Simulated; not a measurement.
## In2Au, before and after

A trial structure of In2Au was built thus: random cell by space group and Wyckoff sites (F-43m, No. 216). The dimensions are guesses.

start.xyz

```xyz
3
Lattice="0.0000 3.4918 3.4918 3.4918 0.0000 3.4918 3.4918 3.4918 0.0000" Properties=species:S:1:pos:R:3 pbc="T T T"
In    3.4918    3.4918    3.4918
In    1.7459    1.7459    1.7459
Au    5.2377    5.2377    5.2377
```

Level of theory: DFT PBE, scalar-relativistic, plane waves, PAW. Cutoff 420 eV, Gaussian smearing, Γ-centred meshes. Cell and atoms relax first on a coarse mesh and then on a finer one. In between, the cell is made exact in the group found at 0.06 Å. In metals the finer mesh still leaves noise of several meV/atom or more. The steps can't lower the symmetry of their start. No spin polarisation.

end.xyz

```xyz
3
Lattice="0.0000 3.3968 3.3968 3.3968 0.0000 3.3968 3.3968 3.3968 0.0000" Properties=species:S:1:pos:R:3 pbc="T T T"
In    3.3968    3.3968    3.3968
In    1.6984    1.6984    1.6984
Au    5.0952    5.0952    5.0952
```

The symmetry stays F-43m (No. 216). The volume per atom shrinks by 7.9 %, from 28.4 to 26.1 Å³. The shortest distance goes from 3.02 Å (In–Au and In–In) to 2.94 Å (In–Au and In–In).

| Item | Value |
| --- | --- |
| Volume per atom | 26.13 Å³ |
| Density | 9.04 g/cm³ |
| Formation energy | +0.01 eV/atom |
| Gap on the 12×12×12 mesh of the 3-atom cell | 0 eV (a metal) |

Energies over the elements count from the elements' standard structures at the same level, with no fitted energy shifts. The formation energy is too near zero to say whether this cell lies below the elements.

The last run used Gaussian smearing of 0.10 eV. For metals, differences of a few meV/atom aren't resolved. Spin–orbit coupling, which can matter for Au, is left out. A structure relaxed within its symmetry needn't be a true minimum. In all, the 3 runs took 38 s on 1 thread of Intel(R) Xeon(R) Platinum 8559C (Emerald Rapids) (shared host). Another cell of In2Au relaxed alike, in P-3m1, lies 138 meV/atom lower, so this cell isn't the stable form at this level.
